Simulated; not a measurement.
All numbers below come from DFT PBE, scalar-relativistic, plane waves, PAW. The screen uses 420 eV, coarse Γ-centred meshes (up to 0.6 Å⁻¹ on the start cell), Gaussian smearing of 0.15 eV, tolerances of 0.08 eV/Å and 0.8 GPa and 16 steps at most, with the symmetry of each start kept. No spin polarisation. Energies are free energies per atom, good to about 0.1 eV/atom between metallic cells, end volumes are rough, and groups of ends are read at 0.1 Å.

Two trial cells of BiSbS4, not yet relaxed:

A.

```
Sb Bi S
1.0
     0.00000    4.20859    4.20859
     4.20859    0.00000    4.20859
     4.20859    4.20859    0.00000
Sb Bi S
1 1 4
Direct
  0.25000 0.25000 0.25000
  0.50000 0.50000 0.50000
  0.92452 0.92452 0.92452
  0.92452 0.92452 0.22643
  0.92452 0.22643 0.92452
  0.22643 0.92452 0.92452
```

B.

```
Sb Bi S
1.0
     4.34532    0.00000    0.00000
    -2.17266    3.76316    0.00000
     0.00000    0.00000   11.12984
Sb Bi S
1 1 4
Direct
  0.00000 0.00000 0.50000
  0.00000 0.00000 0.00000
  0.66667 0.33333 0.71800
  0.66667 0.33333 0.20175
  0.33333 0.66667 0.79825
  0.33333 0.66667 0.28200
```

Problem. Which is lower as given, and which after relaxing?

Solution. As given, B is lower by 2.07 eV/atom. Relaxed, B is lower by 0.77 eV/atom, so the order holds. A goes from F-43m at 24.8 Å³/atom to F-43m at 19.7 Å³/atom and gains 2.18 eV/atom. B goes from P-3m1 at 30.3 Å³/atom to P-3m1 at 23.1 Å³/atom and gains 0.88 eV/atom. The closest pair in A goes from S–S at 1.80 Å to S–S at 2.61 Å. The closest pair in B goes from S–S at 2.66 Å to Sb–S at 2.72 Å. At the end: the shortest distance is 2.61 Å (S–S) in A and 2.72 Å (Sb–S) in B.

Weakly bound directions are ill-defined at this level, which has no dispersion term (P-3m1), and this can change margins and order among such cells. Spin–orbit coupling, which can matter for Bi and Sb, is left out.

Of two of the runs behind this (PBE cell relaxation; inputs of 6 atoms), the shorter needed 18 s of wall time and the longer 32 s, on one thread of AMD EPYC (Zen 3). Launch command: `dft run input.yaml --threads 1 --pin off --max-ram 2560MiB --backend cpu --events-out ev --progress --plain --runs-dir out`. The hosts were shared, so the times are rough. The program was a development build.
